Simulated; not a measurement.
The calculation used DFT PBE, scalar-relativistic, plane waves, PAW. All cells share a 420 eV cutoff and Γ-centred k meshes spaced at most about 0.3 Å⁻¹ (about 0.25 or finer for metals, 2π included). No spin polarisation.

Temperature and zero-point effects are left out.

Problem. Order these relaxed structures of Hf₃SnSe₈ by energy, lowest first, with the energy over the lowest of them.
A.

```
Hf Sn Se
1.0
     6.58640    0.00000    0.00000
     0.00000    7.62810    0.00000
    -0.00318    0.00000    7.15327
Hf Sn Se
3 1 8
Direct
  0.00000 0.24692 0.00000
  0.00000 0.75308 0.00000
  0.50000 0.00000 0.00000
  0.50000 0.50000 0.00000
  0.83247 0.00000 0.22049
  0.32993 0.24413 0.22199
  0.84031 0.50000 0.22035
  0.32993 0.75587 0.22199
  0.67007 0.24413 0.77801
  0.15969 0.50000 0.77965
  0.67007 0.75587 0.77801
  0.16753 0.00000 0.77951
```

B.

```
Hf Sn Se
1.0
     3.79729    0.00000    0.00000
    -1.89864    3.28855    0.00000
     0.00000    0.00000   28.19703
Hf Sn Se
3 1 8
Cartesian
  0.0000 0.0000 21.1771
  0.0000 0.0000 0.0000
  0.0000 0.0000 7.0199
  0.0000 0.0000 14.0985
  0.0000 2.1924 22.7421
  0.0000 2.1924 1.5652
  0.0000 2.1924 8.5853
  0.0000 2.1924 15.7167
  1.8986 1.0962 26.6318
  1.8986 1.0962 5.4549
  1.8986 1.0962 12.4803
  1.8986 1.0962 19.6117
```

Solution. B (0 meV/atom), A (36 meV/atom). Forms: B P-3m1; A P2/m. Counting Se atoms around Hf and Sn (those within 1.25 times the shortest such distance or 1.15 times the sum of covalent radii): B has Hf 6, Sn 6; A has Hf 6, Sn 6. Both come from invented guesses.

No dispersion correction is applied, so the spacing and binding between layers, chains or molecules are poorly described (P-3m1, P2/m), and this can change margins and order among such cells. These runs have no spin–orbit coupling, which can matter for Hf. Cells relaxed within their symmetry can be saddle points. Some candidate types were left out of the draw beforehand, so a known form may be missing.
